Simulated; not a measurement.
Single sheet of ZnS (a trial structure of the honeycomb type):

```xyz
2
Lattice="3.8699 0.0000 0.0000 -1.9350 3.3515 0.0000 0.0000 0.0000 28.0000" Properties=species:S:1:pos:R:3 pbc="T T F"
Zn    0.0000    2.2343   14.0009
S     1.9350    1.1172   13.9991
```

The calculation used DFT PBE+D3(BJ), scalar-relativistic, plane waves, PAW. Settings: cutoff 420 eV, Γ-centred mesh 6×6×1 on the computed 4-atom cell, Gaussian smearing of 0.02 eV; no spin polarisation. No periodic images along c.

Two copies are stacked at this cell; shifts count in fractions of a and b, turns are about the origin, and heights relax. Binding counts from two free sheets, negative where bound; one atom of each layer keeps its place in the plane.

Problem. What binding, spacing and gap does each stacking have?

Solution.
```json
{"stacking": "Upper layer shifted by (0, 0)", "binding (meV/Å²)": "-9.4", "centre to centre (Å)": "4.07", "between outer atoms (Å)": "4.02", "gap (mesh and path)": "2.21 eV"}
{"stacking": "Upper layer shifted by (0.333, 0.667)", "binding (meV/Å²)": "-26.7", "centre to centre (Å)": "2.92", "between outer atoms (Å)": "2.57", "gap (mesh and path)": "1.85 eV"}
{"stacking": "Upper layer shifted by (0.667, 0.333)", "binding (meV/Å²)": "-26.7", "centre to centre (Å)": "2.92", "between outer atoms (Å)": "2.57", "gap (mesh and path)": "1.85 eV"}
{"stacking": "Upper layer shifted by (0.5, 0)", "binding (meV/Å²)": "-24.6", "centre to centre (Å)": "2.84", "between outer atoms (Å)": "2.43", "gap (mesh and path)": "2.35 eV"}
{"stacking": "Upper layer turned by 180 degrees and shifted by (0, 0)", "binding (meV/Å²)": "-53.8", "centre to centre (Å)": "2.57", "between outer atoms (Å)": "2.00", "gap (mesh and path)": "2.71 eV"}
{"stacking": "Upper layer turned by 180 degrees and shifted by (0.333, 0.667)", "binding (meV/Å²)": "-10.5", "centre to centre (Å)": "3.93", "between outer atoms (Å)": "3.85", "gap (mesh and path)": "2.18 eV"}
{"stacking": "Upper layer turned by 180 degrees and shifted by (0.667, 0.333)", "binding (meV/Å²)": "-14.9", "centre to centre (Å)": "3.50", "between outer atoms (Å)": "3.47", "gap (mesh and path)": "2.31 eV"}
{"stacking": "Upper layer turned by 180 degrees and shifted by (0.5, 0)", "binding (meV/Å²)": "-13.2", "centre to centre (Å)": "3.65", "between outer atoms (Å)": "3.55", "gap (mesh and path)": "2.21 eV"}
```

Wall time of the runs, where recorded: PBE+D3(BJ) cell relaxation (2 atoms), 67 s on one thread of Intel Xeon at 2.5 GHz (Skylake/Cascade Lake); PBE+D3(BJ) relaxation (8 runs, 4 atoms), 46 s to 1.9 min each on one thread of Arm Neoverse V1. Launch command: `dft run input.yaml --threads 1 --pin off --max-ram 2560MiB --backend cpu --events-out ev --progress --plain --runs-dir out`. Each time covers all that its run computed. The hosts were shared, so the times are rough. The program was a development build.
